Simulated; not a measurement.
# LuH2 (fluorite): a single-point run

Wanted: a converged single-point run for LuH2 (fluorite), and a check of what comes out. The structure is shown as the input types it.

Computed with an electronic-structure code (DFT PBE, scalar-relativistic, plane waves, PAW, unless a step's input says otherwise).

## (1) The structure to begin with

It takes space group Fm-3m (No. 225, cubic). The conventional cell has a = 5.033 Å, b = 5.033 Å, c = 5.033 Å, α = 90.00°, β = 90.00°, γ = 90.00°. Lu (site symmetry m-3m) is surrounded by 8 H at 2.18 Å. H (site symmetry -43m) is surrounded by 4 Lu at 2.18 Å.

As a file:

```
Lu H
1.0
     0.00000    2.51650    2.51650
     2.51650    0.00000    2.51650
     2.51650    2.51650    0.00000
Lu H
1 2
Direct
  0.00000 0.00000 0.00000
  0.25000 0.25000 0.25000
  0.75000 0.75000 0.75000
```

## (2) The calculation

The input, input.yaml:

```yaml
crystal:
  lattice:
    - [0.0, 2.5165015071, 2.5165015071]
    - [2.5165015071, 0.0, 2.5165015071]
    - [2.5165015071, 2.5165015071, 0.0]
  atoms:
    - { symbol: Lu, position: [0.0, 0.0, 0.0] }
    - { symbol: H, position: [0.25, 0.25, 0.25] }
    - { symbol: H, position: [0.75, 0.75, 0.75] }
basis:
  ecutwfc: 420
  ecutrho_ratio: 4
kpoints:
  mp_grid: { grid: [0, 8, 8] }
hamiltonian:
  xc: pbe
scf:
  occupations: { method: gaussian, width: 0.05 }
  max_iter: 100
output:
  forces: true
  stress: true
```

The run is started by

```bash
$ dft run input.yaml --threads 4 --pin off --max-ram 6144MiB --backend cpu --events-out ev --progress --plain --runs-dir out
```

The log of the run:

```text
Error: invalid value for `kpoints.mp_grid.grid`: each dimension must be in 1..=255
```

Wall time 0.06 s (4 threads of Arm Neoverse V1, shared host); peak memory 0.073 GiB.

## (3) Diagnosis

Nothing was computed: the input was turned down at the start. The line that matters: «invalid value for `kpoints.mp_grid.grid`: each dimension must be in 1..=255»

The suspect setting: kpoints.mp_grid.grid is [0, 8, 8]. No mesh follows from the k-point block as it stands.

What to do: set kpoints.mp_grid.grid to [8, 8, 8].

## (4) Again, with the input mended

Other changes include scf.max_iter, output requests.

Edit input.yaml of step 2 so:

```diff
@@ -13,3 +13,3 @@
 kpoints:
-  mp_grid: { grid: [0, 8, 8] }
+  mp_grid: { grid: [8, 8, 8] }
 hamiltonian:
@@ -18,3 +18,2 @@
   occupations: { method: gaussian, width: 0.05 }
-  max_iter: 100
 output:
@@ -22 +21,2 @@
   stress: true
+  eigenvalues: true
```

The run is started by

```bash
$ dft run input.yaml --threads 4 --pin off --max-ram 6144MiB --backend cpu --events-out ev --progress --plain --runs-dir out
```

Excerpt of the output:

```text
[...]
Basis set: ecut = 420 eV, 609 PW (Γ), exchange–correlation on 48×48×48 points (8 copies of the dense FFT grid, shifted against one another)
[...]
k-points: 29 of 512
[...]
SCF iter   1: F=—  HF=-14766.133117 eV  |F-HF|=—  |Δ(HF+E_count)|=         —  Δρ=6.14e-4  dr2=7.22e-5  ethr=1.77e-3  ⟨swp⟩=5.3  Hψ=2986  notcnv=0
preconditioner: auto → Kerker (q_TF=auto, 2.654 Å⁻¹)  [metal: Δε(μ)=0.037 eV  Ē_g=14.362 eV  σ=0.050 eV  W_gap=0.39  n_scr=14 (ndim 8)  ℏωp=32.9 eV  f_vac=0.000  D(μ)=2.58/eV (n_scr^D=26)]
SCF iter   2: F=—  HF=-14766.131531 eV  |F-HF|=—  |Δ(HF+E_count)|=   1.59e-3  Δρ=4.71e-4  dr2=5.19e-5  ethr=2.67e-7  ⟨swp⟩=4.4  Hψ=1872  notcnv=0  defer=7
[...]
SCF iter   5: F=—  HF=-14766.131595 eV  |F-HF|=—  |Δ(HF+E_count)|=   2.17e-6  Δρ=4.13e-5  dr2=5.59e-7  ethr=8.95e-9  ⟨swp⟩=2.5  Hψ=829  notcnv=0  defer=7
SCF iter   6: F=-14766.131595 eV  HF=-14766.131595 eV  |F-HF|=1.79e-8  |Δ(HF+E_count)|=   2.37e-7  Δρ=1.01e-5  dr2=1.28e-8  ethr=3.70e-10  ⟨swp⟩=8.5  Hψ=3317  notcnv=0
[...]
SCF converged after 6 iterations
Free energy (F): -14766.131595 eV
[...]
E sigma→0 (E₀):  -14766.129977 eV
[...]
Fermi energy:    13.376804 eV
[...]
  P = ⅓ Tr σ = -0.6716 GPa (-6.716 kbar)
[...]
```

Wall time 0.98 s (4 threads of Arm Neoverse V1, shared host); peak memory 0.29 GiB.

## (5) Summary of results

```
                           quantity                      value
                          first try                    refused
                              cause         ill-defined k-mesh
                         second try    converged, 6 SCF cycles
energy (zero set by the potentials)             -14766.1316 eV
                           pressure                  -0.67 GPa
                    gap on the mesh  none (metal on this mesh)
                      largest force                 0.000 eV/Å
```

**Reading.** The mended input goes through in 6 SCF cycles.
